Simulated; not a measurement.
# Trial structures of ErB: starts and ends

All numbers below come from DFT PBE, scalar-relativistic, plane waves, PAW, and for the lanthanide a 4f-in-core norm-conserving potential. Settings: cutoff 770 eV, Γ-centred meshes spaced at most about 0.3 Å⁻¹, and about 0.25 Å⁻¹ or finer for metals (2π included), Gaussian smearing. No spin polarisation in the final relaxations.

Each guess was relaxed in cell and atoms at zero pressure, within the symmetry of its start. Temperature and zero-point effects are left out. Coordination counts B atoms around Er (those within 1.25 times the shortest such distance or 1.15 times the sum of covalent radii, 1.27 where that leaves under three).

```tsv
guess	made from	start group	V start (Å³/atom)	end group	V end (Å³/atom)	coordination at the end	gap on mesh (eV)	E over the lowest end (meV/atom)
1	CaTe type	P6_3/mmc	18.1	P6_3/mmc	18.5	Er 6	0	232
2	ZrTi type	P-6m2	21.3	?	?	?	?	?
3	CeS type	Fm-3m	14.2	Fm-3m (rock salt)	18.2	Er 6	0	83
4	YbPd type	Pm-3m	17.2	Pm-3m (caesium chloride)	15.9	Er 8	0	0
```

Guess 2 as it starts:

Space group P-6m2 (No. 187). a = 3.143 Å, b = 3.143 Å, c = 4.975 Å, α = 90.00°, β = 90.00°, γ = 120.00°
```csv
atom,site,symmetry,x,y,z
Er,1a,-6m2,0.0000,0.0000,0.0000
B,1d,-6m2,0.3333,0.6667,0.5000
```

Task: Fill in the missing row: what does this guess relax into, and where does it rank?

Result: It ends in the tungsten carbide type, space group P-6m2 (No. 187), with a = 3.595 Å, c = 3.310 Å, 18.5 Å³/atom and no gap. It lies 285 meV/atom over the lowest end, above guess 1 and so the highest of the set. Counting B atoms around Er, this end has Er 6 and the lowest (guess 4) has Er 8.

```
CELL_PARAMETERS angstrom
3.59455 0.00000 0.00000
-1.79727 3.11297 0.00000
0.00000 0.00000 3.31021
ATOMIC_POSITIONS crystal
Er 0.00000 0.00000 0.00000
B 0.33333 0.66667 0.50000
```

Formation energies are uncorrected and refer to the elements' standard structures at the same level.

Task: Is the lowest end bound against the elements?

Result: No: its formation energy is +0.21 eV/atom. The separate elements lie lower, so it is unstable against them.

Cells relaxed within their symmetry can be saddle points. A lower structure may well exist outside this small set. Some structure types and database cells were kept out of the candidates from the start, so a known form may be missing.

The lanthanide is trivalent by construction, without f bands, f moments or other valences. The reference runs of the other elements, and any phases without the lanthanide, used 420 eV, which shifts energies against them by under 10 meV/atom. The lanthanide's reference is the lowest of its hcp, dhcp and fcc cells.

Timing: 4 of the runs behind this (PBE cell relaxation; inputs of 2 to 4 atoms) took 35 s to 3.2 min of wall time each, on one thread of Arm Neoverse V2. Launch command: `dft run input.yaml --threads 1 --pin off --max-ram 2560MiB --backend cpu --events-out ev --progress --plain --runs-dir out`. The hosts were shared with other jobs. The program was a development build.
